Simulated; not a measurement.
Equation of state of gold, diamond

The calculation used DFT, BLYP, plane waves (420 eV) with PAW, scalar-relativistic. (PAW data from PBE, frozen cores regenerated.)

The cell is scaled uniformly from the relaxed one, with fractional coordinates and shape fixed. Energies are extrapolated to zero smearing, pressures are those at the given smearing. Magnetic state: spin not included.

```
V (Å³/atom)  E − E₀ (meV/atom)  P (GPa)
     27.612               78.8     7.80
     28.867               31.5     4.46
     30.122                7.1     1.92
     31.377                0.0     0.00
     32.632                6.1    -1.46
     33.887               21.9    -2.56
     35.142               45.3    -3.39
```

Task: Fit a third-order Birch-Murnaghan equation.

Result: V₀ = 31.37 Å³/atom, B₀ = 42 GPa, B₀′ = 6.0.

Run times: 7 timed runs behind this (BLYP equation of state; inputs of 2 atoms) took 1.3 to 2.2 s of wall time each (median 1.6 s), on 2 threads (processor not recorded). The program was a development build.
